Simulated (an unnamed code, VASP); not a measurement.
## InSe: VASP beside the unnamed code

One calculation is typed for both programs; each brings its own data sets. How far apart do they land? The cell is taken from a series of runs on this material, whose earlier steps may have relaxed, scaled, displaced or heated it; both programs get it as it stands.

Program: the unnamed code. Level of theory: plane waves, with VASP 6.6.1 beside it; PBEsol, spin-orbit coupling. Results are calculated unless marked as measured.

## Step 1: The starting structure

The cell holds 4 atoms: 2 In and 2 Se. Its edges and angles: a = 3.952 Å, b = 3.952 Å, c = 33.900 Å, α = 90.0°, β = 90.0°, γ = 120.0°. Vacuum lies along c.

## Step 2: VASP: single point, PBEsol, spin-orbit coupling

A single point takes one fixed geometry, so differences don't come from the geometry; what else differs is listed under the comparison.

Lines of VASP's logs that name or quote its potential files are left out.

File INCAR:

```
SYSTEM = InSe
PREC = Accurate
ENCUT = 400
EDIFF = 1E-06
NELM = 200
ISMEAR = 0
SIGMA = 0.01
LREAL = .FALSE.
ALGO = Normal
GGA = PS
LNONCOLLINEAR = .TRUE.
MAGMOM = 0 0 0 0 0 0 0 0 0 0 0 0
NBANDS = 50
GGA_COMPAT = .FALSE.
LASPH = .TRUE.
LSORBIT = .TRUE.
LORBIT = 11
LWAVE = .FALSE.
LCHARG = .FALSE.
ISIF = 2
LDIPOL = .TRUE.
IDIPOL = 3
DIPOL = 0.5 0.5 0.5
LVHAR = .TRUE.
EFERMI = MIDGAP
NELMDL = -8
KPAR = 2
```

File POSCAR:

```
InSe
1.0
    3.9522880465      0.0000000000      0.0000000000
   -1.9761440233      3.4227818513      0.0000000000
    0.0000000000      0.0000000000     33.9000000000
In Se
2 2
Direct
    0.3333333333      0.6666666667      0.5406066129
    0.3333333333      0.6666666667      0.4593933871
    0.6666666666      0.3333333334      0.5789270388
    0.6666666666      0.3333333334      0.4210729612
```

File KPOINTS:

```
Automatic mesh
0
Gamma
6 6 1
0 0 0
```

PAW data sets: In_d and Se (PBE family, release 64).

The run is started by

```
> mpirun -np 2 vasp_ncl
```

Numbers of over 12 decimals in the logs are rounded to 6 here.

What it wrote:

```text
[banner, memory and clock lines left out]
running    2 mpi-ranks, on    1 nodes
 distrk:  each k-point on    1 cores,    2 groups
 distr:  one band on    1 cores,    1 groups

 POSCAR found type information on POSCAR InSe
 POSCAR found :  2 types and       4 ions
|                                                                             |
|               ----> ADVICE to this user running VASP <----                  |
|                                                                             |
|     You enforced a specific xc type in the INCAR file but a different       |
|     [... a line on the potential file left out ...]
|     I HOPE YOU KNOW WHAT YOU ARE DOING!                                     |
|                                                                             |

 LDA part: xc-table for (Slater+PW92), standard interpolation
 POSCAR, INCAR and KPOINTS ok, starting setup
 FFT: planning ... GRIDC
 FFT: planning ... GRID_SOFT
 FFT: planning ... GRID
 WAVECAR not read
 entering main loop
       N       E                     dE             d eps       ncg     rms          rms(c)
DAV:   1     0.283879967397E+03    0.28388E+03   -0.13133E+04  1272   0.961E+02
DAV:   2     0.191890842794E+02   -0.26469E+03   -0.25904E+03  1202   0.277E+02
DAV:   3    -0.147522851495E+02   -0.33941E+02   -0.33585E+02  1286   0.128E+02
DAV:   4    -0.160983688825E+02   -0.13461E+01   -0.13409E+01  1248   0.294E+01
DAV:   5    -0.161366872793E+02   -0.38318E-01   -0.38306E-01  1298   0.494E+00
DAV:   6    -0.161385325461E+02   -0.18453E-02   -0.18452E-02  1662   0.971E-01
DAV:   7    -0.161385627238E+02   -0.30178E-04   -0.30178E-04  1566   0.111E-01
DAV:   8    -0.161385637654E+02   -0.10416E-05   -0.10414E-05  1292   0.194E-02    0.674E+00
DAV:   9    -0.156946743082E+02    0.44389E+00   -0.69258E-01  1284   0.178E+01    0.416E+00
DAV:  10    -0.156566586277E+02    0.38016E-01   -0.45773E-01  1464   0.580E+00    0.118E+00
DAV:  11    -0.156533664444E+02    0.32922E-02   -0.40620E-02  1300   0.242E+00    0.685E-01
DAV:  12    -0.156524652799E+02    0.90116E-03   -0.95923E-03  1508   0.998E-01    0.352E-01
DAV:  13    -0.156522395979E+02    0.22568E-03   -0.21147E-03  1406   0.481E-01    0.112E-01
DAV:  14    -0.156522426851E+02   -0.30872E-05   -0.24349E-04  1334   0.129E-01    0.597E-02
[...]
DAV:  20    -0.156523586042E+02   -0.64783E-04   -0.34531E-06   870   0.725E-03    0.265E-03
DAV:  21    -0.156523904877E+02   -0.31883E-04   -0.81321E-07   886   0.310E-03    0.120E-03
DAV:  22    -0.156524132750E+02   -0.22787E-04   -0.47046E-07   866   0.211E-03    0.115E-03
DAV:  23    -0.156524268645E+02   -0.13590E-04   -0.27813E-07   826   0.229E-03    0.653E-04
DAV:  24    -0.156524308932E+02   -0.40287E-05   -0.10952E-07   814   0.120E-03    0.292E-04
DAV:  25    -0.156524327008E+02   -0.18076E-05   -0.21439E-08   740   0.666E-04    0.223E-04
DAV:  26    -0.156524348058E+02   -0.21050E-05   -0.33148E-08   740   0.867E-04    0.146E-04
DAV:  27    -0.156524357105E+02   -0.90469E-06   -0.10455E-08   704   0.650E-04
   1 F= -.15652436E+02 E0= -.15652436E+02  d E =0.000000E+00  mag=     0.0000    -0.0000    -0.0000
```

From OUTCAR (step 2):

```text
ion  position               nearest neighbor table
   1  0.333  0.667  0.541-   3 2.63   3 2.63   3 2.63   2 2.75
   2  0.333  0.667  0.459-   4 2.63   4 2.63   4 2.63   1 2.75
   3  0.667  0.333  0.579-   1 2.63   1 2.63   1 2.63
   4  0.667  0.333  0.421-   2 2.63   2 2.63   2 2.63

  LATTYP: Found a hexagonal cell.
 ALAT       =     3.9522880465
 C/A-ratio  =     8.5773100546

 Subroutine GETGRP returns: Found 12 space group operations
 (whereof 12 operations were pure point group operations)

The static configuration has the point symmetry D_3h.

 Found     10 irreducible k-points:

   k-points           NKPTS =     10   k-points in BZ     NKDIM =     10   number of bands    NBANDS=     50

   dimension x,y,z NGX =    28 NGY =   28 NGZ =  224
   dimension x,y,z NGXF=    56 NGYF=   56 NGZF=  448

   ENCUT  =  400.0 eV  29.40 Ry    5.42 a.u.   6.45  6.45 55.28*2*pi/ulx,y,z

   NELECT =      38.0000    total number of electrons

 k-points in reciprocal lattice and weights: Automatic mesh
   0.00000000  0.00000000  0.00000000       0.028
   0.16666667  0.00000000  0.00000000       0.083
  -0.16666667  0.00000000  0.00000000       0.083
   0.33333333  0.00000000  0.00000000       0.083
  -0.33333333 -0.00000000  0.00000000       0.083
   0.50000000  0.00000000  0.00000000       0.083
   0.16666667  0.16666667  0.00000000       0.167
   0.33333333  0.16666667  0.00000000       0.167
  -0.33333333 -0.16666667  0.00000000       0.167
   0.33333333  0.33333333  0.00000000       0.056

 dipolmoment           0.000000      0.000000      0.000000 electrons x Angstroem

 average (electrostatic) potential at core
       1-103.8497       2-103.8497       3 -60.8421       4 -60.8421

 E-fermi :  -2.7821

 k-point     1 :       0.0000    0.0000    0.0000
  band No.  band energies     occupation
    ...
     34      -3.8900      1.00000
     35      -3.8120      1.00000
     36      -3.8120      1.00000
     37      -3.7078      1.00000
     38      -3.7078      1.00000
     39      -1.8828      0.00000
     40      -1.8828      0.00000
     41      -0.7232      0.00000
     42      -0.7232      0.00000
     43       1.3505      0.00000
    ...

 k-point     2 :       0.1667    0.0000    0.0000
  band No.  band energies     occupation
    ...
     34      -4.3614      1.00000
     35      -4.2672      1.00000
     36      -4.2672      1.00000
     37      -3.6814      1.00000
     38      -3.6814      1.00000
     39      -0.9203      0.00000
     40      -0.9203      0.00000
     41      -0.0890      0.00000
     42      -0.0890      0.00000
     43       0.8922      0.00000
    ...

 k-point     3 :      -0.1667    0.0000    0.0000
  band No.  band energies     occupation
    ...
     34      -4.3614      1.00000
     35      -4.2672      1.00000
     36      -4.2672      1.00000
     37      -3.6814      1.00000
     38      -3.6814      1.00000
     39      -0.9203      0.00000
     40      -0.9203      0.00000
     41      -0.0890      0.00000
     42      -0.0890      0.00000
     43       0.8922      0.00000
    ...

  Total        0.8530980      0.8530980      0.4176033     -0.0000000      0.0000000     -0.0000000
  in kB        2.9804509      2.9804509      1.4589720     -0.0000000      0.0000000     -0.0000000
  external PRESSURE =       2.4732913 kB  Pullay stress =       0.0000000 kB

  energy-cutoff  :      400.00
  volume of cell :      458.59
      direct lattice vectors                 reciprocal lattice vectors
     3.952288047  0.000000000  0.000000000     0.253017996  0.146080008  0.000000000
    -1.976144023  3.422781851  0.000000000     0.000000000  0.292160016  0.000000000
     0.000000000  0.000000000 33.900000000     0.000000000  0.000000000  0.029498525

 POSITION                                       TOTAL-FORCE (eV/Angst)
 -----------------------------------------------------------------------------------
     -0.00000      2.28185     18.32656         0.000000      0.000000      0.008223
     -0.00000      2.28185     15.57344         0.000000     -0.000000     -0.008223
      1.97614      1.14093     19.62563        -0.000000      0.000000      0.082236
      1.97614      1.14093     14.27437        -0.000000      0.000000     -0.082236
 -----------------------------------------------------------------------------------
    total drift:                                0.000001     -0.000001      0.000000

  FREE ENERGIE OF THE ION-ELECTRON SYSTEM (eV)
  ---------------------------------------------------
  free  energy   TOTEN  =       -15.6524357105 eV

  energy  without entropy=      -15.6524357105  energy(sigma->0) =      -15.65243571

 vacuum level on the upper side and lower side of the slab         2.336         2.336

 Spin-Orbit-Coupling matrix elements
 Ion:    1  E_soc:     -0.0718406
 Ion:    2  E_soc:     -0.0718406
 Ion:    3  E_soc:     -0.0410752
 Ion:    4  E_soc:     -0.0410752

 total charge
# of ion       s       p       d       tot
------------------------------------------
    1        0.856   0.700   9.888  11.444
    2        0.856   0.700   9.888  11.444
    3        1.472   2.339   0.024   3.835
    4        1.472   2.339   0.024   3.835
--------------------------------------------------
tot          4.657   6.077  19.823  30.557

 magnetization (x)
# of ion       s       p       d       tot
------------------------------------------
    1        0.000   0.000   0.000   0.000
    2        0.000   0.000   0.000   0.000
    3       -0.000   0.000  -0.000  -0.000
    4        0.000   0.000   0.000   0.000
--------------------------------------------------
tot          0.000   0.000  -0.000  -0.000

 magnetization (y)
# of ion       s       p       d       tot
------------------------------------------
    1        0.000   0.000  -0.000  -0.000
    2        0.000   0.000  -0.000  -0.000
    3        0.000   0.000   0.000   0.000
    4        0.000   0.000   0.000   0.000
--------------------------------------------------
tot          0.000   0.000  -0.000   0.000

 magnetization (z)
# of ion       s       p       d       tot
------------------------------------------
    1       -0.000   0.000   0.000  -0.000
    2        0.000   0.000  -0.000   0.000
    3        0.000   0.000   0.000   0.000
    4        0.000   0.000  -0.000   0.000
--------------------------------------------------
tot          0.000   0.000   0.000   0.000

[... 3 further parts left out ...]
```

(Part 1 of 2 ends here.)

[Lines on the potential files, build, host, timing and source positions are cut from VASP's logs without a mark.]

[Logs are printed without paths, hosts, clocks, repeated set-up lines and the standing remarks that a program may print on its own settings, such as how far it seeks lower states.]

[Hosts, paths, dates, database ids (printed as entryN), source tags and the programs' standing remarks are cut or masked in the printed files.]

[VASP runs that did not converge can be left out without a line of their own.]
